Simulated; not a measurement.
Method: DFT PBE, scalar-relativistic, plane waves, PAW. All cells share a 420 eV cutoff and Γ-centred k meshes spaced about 0.3 Å⁻¹ or finer (0.25 for metals, 2π included). No spin polarisation in the final relaxations.

These are static total energies at zero pressure. All come from trial cells, and lower structures may exist.

Question: Order these relaxed structures of TaTl₃Ag₃ by energy, lowest first, with the energy over the lowest of them.
A. Space group R-3m (No. 166), trigonal, a = 6.115 Å, c = 15.069 Å. Ta has 6 Tl at 3.06 Å and 6 Ag at 3.07 Å; Tl is surrounded by 4 Tl at 3.06 Å, 2 Ta at 3.06 Å and 4 Ag at 3.07 Å; around Ag lie 4 Ag at 3.06 Å, 2 Ta at 3.07 Å and 4 Tl at 3.07 Å.
B. Space group R-3m (No. 166), trigonal, a = 6.327 Å, c = 14.118 Å. Ta is surrounded by 6 Tl at 2.98 Å and 6 Ag at 3.16 Å; Tl is surrounded by 2 Ta at 2.98 Å, 4 Ag at 2.98 Å and 4 Tl at 3.16 Å; Ag is surrounded by 4 Tl at 2.98 Å, 2 Ta at 3.16 Å and 4 Ag at 3.16 Å.
C. Space group P-6m2 (No. 187), hexagonal, a = 6.224 Å, c = 4.811 Å. Around Ta lie 6 Ag at 2.93 Å and 6 Tl at 3.11 Å; Tl has 4 Ag at 3.05 Å, 4 Tl at 3.06–3.17 Å and 2 Ta at 3.11 Å; around Ag lie 2 Ag at 2.90 Å, 2 Ta at 2.93 Å, 4 Tl at 3.05 Å and 2 Ag at 3.33 Å.
D. Space group R-3m (No. 166), trigonal, a = 5.877 Å, c = 16.142 Å. Ta has 2 Tl at 2.87 Å and 6 Ag at 2.94 Å; around Tl on a site of symmetry 3m lie 1 Ta at 2.87 Å, 3 Ag at 3.03 Å and 6 Tl at 3.40–3.41 Å; Tl on a site of symmetry -3m is surrounded by 6 Ag at 3.18 Å and 6 Tl at 3.40 Å; Ag has 4 Ag at 2.94 Å, 2 Ta at 2.94 Å and 4 Tl at 3.03–3.18 Å.

Answer: C (0 meV/atom), B (22 meV/atom), A (68 meV/atom), D (133 meV/atom). Forms: C P-6m2; B R-3m; A R-3m; D R-3m. Counting all near atoms (those within 1.25 times the shortest distance at each site; a plus sign parts nearer from farther groups; a slash parts the counts of unlike sites): C has Ta 12, Tl 10, Ag 10; B has Ta 12, Tl 10, Ag 10; A has Ta 12, Tl 10, Ag 10; D has Ta 8, Tl 4+6/12, Ag 10. Even the lowest lies +0.35 eV/atom against the elements.

These runs have no spin–orbit coupling, which can matter for Ta and Tl. A magnetic state wasn't ruled out in cells without spin, among them R-3m at 23.2 Å³/atom, R-3m at 23.0 Å³/atom. Cells relaxed within their symmetry can be saddle points. Some candidate types were left out of the draw beforehand, so a known form may be missing.

Time and hardware: 8 of the runs behind this (PBE cell relaxation; inputs of 7 atoms) took 53 s to 4.7 min of wall time each (median 2.4 min), on one thread of Intel Xeon at 2.5 GHz (Skylake/Cascade Lake). Launch command: `dft run input.yaml --threads 1 --pin off --max-ram 2560MiB --backend cpu --events-out ev --progress --plain --runs-dir out`. The hosts were shared, so the times are rough. The program was a development build.
